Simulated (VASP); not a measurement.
A run of VASP 6.6.1:

File POSCAR:

```
GaN
1.0
    3.2384901340      0.0000000000      0.0000000000
   -1.6192450670      2.8046147259      0.0000000000
    0.0000000000      0.0000000000     21.5600000000
Ga N
1 1
Direct
    0.3333333333      0.6666666667      0.6542400182
    0.0000000000      0.0000000000      0.6546255316
```

Contents of INCAR.step1:

```
SYSTEM = GaN
PREC = Accurate
ENCUT = 520
ISMEAR = 0
SIGMA = 0.04
LREAL = .FALSE.
LASPH = .TRUE.
NELM = 100
LDIPOL = .TRUE.
IDIPOL = 3
DIPOL = 0.5 0.5 0.654
NBANDS = 16
GGA = PE
ALGO = Normal
EDIFF = 1E-4
LWAVE = .TRUE.
LCHARG = .FALSE.
```

INCAR.step2

```
SYSTEM = GaN
PREC = Accurate
ENCUT = 520
EDIFF = 1E-6
ISMEAR = 0
SIGMA = 0.04
LREAL = .FALSE.
LASPH = .TRUE.
NELM = 100
ALGO = Normal
ISIF = 2
LWAVE = .FALSE.
LCHARG = .TRUE.
LDIPOL = .TRUE.
IDIPOL = 3
DIPOL = 0.5 0.5 0.654
METAGGA = R2SCAN
LMIXTAU = .TRUE.
LUSE_VDW = .TRUE.
IVDW_NL = 2
BPARAM = 11.95
CPARAM = 0.0093
LELF = .TRUE.
LVHAR = .TRUE.
LVACPOTAV = .TRUE.
NBANDS = 16
ISTART = 1
```

File KPOINTS:

```
Automatic mesh
0
G
  12 12 1
  0 0 0
```

Potentials or basis: VASP PAW PBE potentials, release 64 (Ga_d, N).

Run with:

```sh
$ cat potpaw_PBE.64/Ga_d/POTCAR potpaw_PBE.64/N/POTCAR > POTCAR
$ cp INCAR.step1 INCAR
$ mpirun -np 1 vasp_std > vasp.out
$ cp INCAR.step2 INCAR
$ mpirun -np 1 vasp_std > vasp.out
```

Hardware: 1 thread of Intel(R) Xeon(R) Platinum 8488C (Sapphire Rapids), with other jobs on the host.

Problem. How long does it take, and how much memory?

Solution. Wall time 5.9 min on 1 thread of Intel(R) Xeon(R) Platinum 8488C (Sapphire Rapids), with other jobs on the host, peak memory 0.67 GiB. Counts: scf iterations 15, k points 19.
